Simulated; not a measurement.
**GdS (rocksalt structure, lowered slightly to R-3m when read at 0.01 Å)**

Computed with an electronic-structure code (plane waves, PAW, 420 eV cutoff): PBE, scalar-relativistic, collinear spin, Γ-centred 10×10×5 mesh, 0.05 eV Gaussian smearing. The datasets are the program's generated set soft_2.

```
CELL_PARAMETERS angstrom
0.00000 2.80036 2.80036
2.80036 0.00000 2.80036
5.61645 5.61645 -0.01573
ATOMIC_POSITIONS crystal
Gd 0.50000 0.50000 0.25000
S 0.00000 0.00000 0.00000
Gd 0.50000 0.50000 0.75000
S 0.00000 0.00000 0.50000
```

The cell was built from a prototype; rock salt is the usual structure of such lanthanide and actinide compounds.

Magnetic state: antiferromagnetic, site spin moments Gd 6.84, -6.84 μB.

The geometry was relaxed with PBE and stays fixed; the gap of the first row includes a band path, the others are on their meshes. A negative pressure means that the level wants a smaller cell.

```json
{"level": "PBE", "k-mesh": "10×10×5", "gap (eV)": "metal", "P (GPa)": "0.0", "largest spin moment (μB)": "6.84", "f electrons (Löwdin)": "7.23", "rough cost (core-min)": "–"}
```

(1) And under PBEsol (10×10×5): gap, the largest spin moment, pressure?

(2) What do the gap, the largest spin moment and the pressure become under LDA (10×10×5)?

(3) What do the gap, the largest spin moment and the pressure become under r²SCAN (10×10×5, 500 eV)?

Answers:

(1) Gap zero (metallic), pressure -4.0 GPa, largest spin moment 6.84 μB.

(2) Gap zero (metallic), pressure -6.3 GPa, largest spin moment 6.81 μB.

(3) Gap zero (metallic), pressure -0.9 GPa, largest spin moment 7.04 μB; cost about 80 core-seconds.

**Reading the ladder.**

To first order a pressure P at this geometry moves the equilibrium volume by ΔV/V ≈ P/B0, with B0 = 83 GPa from PBE's equation of state: r²SCAN −0.89/83.0 = −1.1 %, about 21.8 Å³/atom; PBEsol −3.97/83.0 = −4.8 %, about 21.0 Å³/atom; LDA −6.25/83.0 = −7.5 %, about 20.4 Å³/atom (from 22.05). These are estimates, not relaxations, and those over 6 % overshoot where the cell shrinks, since it stiffens.

The pressures rise from LDA over PBEsol to PBE. The gradient terms favour an uneven density and so weaken the binding; PBEsol's are smaller than PBE's, and LDA has none.

No row holds spin–orbit coupling, which matters for elements this heavy.

Without a U the 4f levels of Gd lie too near the Fermi level, so their share of the states there, and what hangs on it, is overstated. The run wasn't fully tested for a lower electronic state.

Levels after the first row that show no cost went on from its state.

Pressures are a third of the stress tensor's trace; costs are rough, on shared cores (Intel(R) Xeon(R) Platinum 8259CL CPU @ 2.50GHz (Skylake/Cascade Lake)).
